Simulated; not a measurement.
Computed with DFT PBE, scalar-relativistic, plane waves, PAW. Settings: cutoff 420 eV, Γ-centred meshes spaced at most about 0.3 Å⁻¹, and about 0.25 Å⁻¹ or finer for metals (2π included), Gaussian smearing. No spin polarisation.

These are static total energies at zero pressure.

Problem. Order these relaxed structures of LaH2Rh3 by energy, lowest first, with the energy over the lowest of them.
1.

```cif
data_structure
_symmetry_space_group_name_H-M 'P4/mmm'
_symmetry_Int_Tables_number 123
_cell_length_a 4.5413
_cell_length_b 4.5413
_cell_length_c 3.7685
_cell_angle_alpha 90.000
_cell_angle_beta 90.000
_cell_angle_gamma 90.000
_cell_volume 77.72
loop_
_atom_site_label
_atom_site_type_symbol
_atom_site_symmetry_multiplicity
_atom_site_Wyckoff_symbol
_atom_site_fract_x
_atom_site_fract_y
_atom_site_fract_z
_atom_site_occupancy
La1 La 1 a 0.00000 0.00000 0.00000 1
H1 H 2 f 0.00000 0.50000 0.00000 1
Rh1 Rh 1 c 0.50000 0.50000 0.00000 1
Rh2 Rh 2 e 0.00000 0.50000 0.50000 1
```

2.

```cif
data_structure
_symmetry_space_group_name_H-M 'P-3m1'
_symmetry_Int_Tables_number 164
_cell_length_a 4.4309
_cell_length_b 4.4309
_cell_length_c 5.4653
_cell_angle_alpha 90.000
_cell_angle_beta 90.000
_cell_angle_gamma 120.000
_cell_volume 92.92
loop_
_atom_site_label
_atom_site_type_symbol
_atom_site_symmetry_multiplicity
_atom_site_Wyckoff_symbol
_atom_site_fract_x
_atom_site_fract_y
_atom_site_fract_z
_atom_site_occupancy
La1 La 1 a 0.00000 0.00000 0.00000 1
H1 H 2 d 0.33333 0.66667 0.90314 1
Rh1 Rh 2 d 0.33333 0.66667 0.60804 1
Rh2 Rh 1 b 0.00000 0.00000 0.50000 1
```

3.

```cif
data_structure
_symmetry_space_group_name_H-M 'Cmm2'
_symmetry_Int_Tables_number 35
_cell_length_a 4.6318
_cell_length_b 7.9768
_cell_length_c 5.2624
_cell_angle_alpha 90.000
_cell_angle_beta 90.000
_cell_angle_gamma 90.000
_cell_volume 194.43
loop_
_atom_site_label
_atom_site_type_symbol
_atom_site_symmetry_multiplicity
_atom_site_Wyckoff_symbol
_atom_site_fract_x
_atom_site_fract_y
_atom_site_fract_z
_atom_site_occupancy
La1 La 2 b 0.50000 0.00000 0.46575 1
H1 H 4 c 0.25000 0.25000 0.25583 1
Rh1 Rh 4 e 0.50000 0.66317 0.05042 1
Rh2 Rh 2 b 0.50000 0.00000 0.93593 1
```

Solution. 3 (0 meV/atom), 2 (11 meV/atom), 1 (30 meV/atom). Forms: cell 3 Cmm2; cell 2 P-3m1; cell 1 P4/mmm. Counting H atoms around La and Rh (those within 1.25 times the shortest such distance or 1.15 times the sum of covalent radii; a plus sign parts nearer from farther groups; the shortest distance is added where it is long for a bond; a slash parts the counts of unlike sites): cell 3 has La 4, Rh 2/4 from 2.9 Å; cell 2 has La 6, Rh 1/6+6 from 3.4 Å; cell 1 has La 4, Rh 2/4. All come from invented guesses. The lowest form computed isn't among them: it has space group R-3m (No. 166), 13.4 Å³/atom and lies 64 meV/atom below the best shown.

For metals, differences of a few meV/atom aren't resolved. With hydrogen, zero-point motion can shift such differences by 10 meV/atom or more. Cells relaxed within their symmetry can be saddle points. Some candidate types were left out of the draw beforehand, so a known form may be missing.
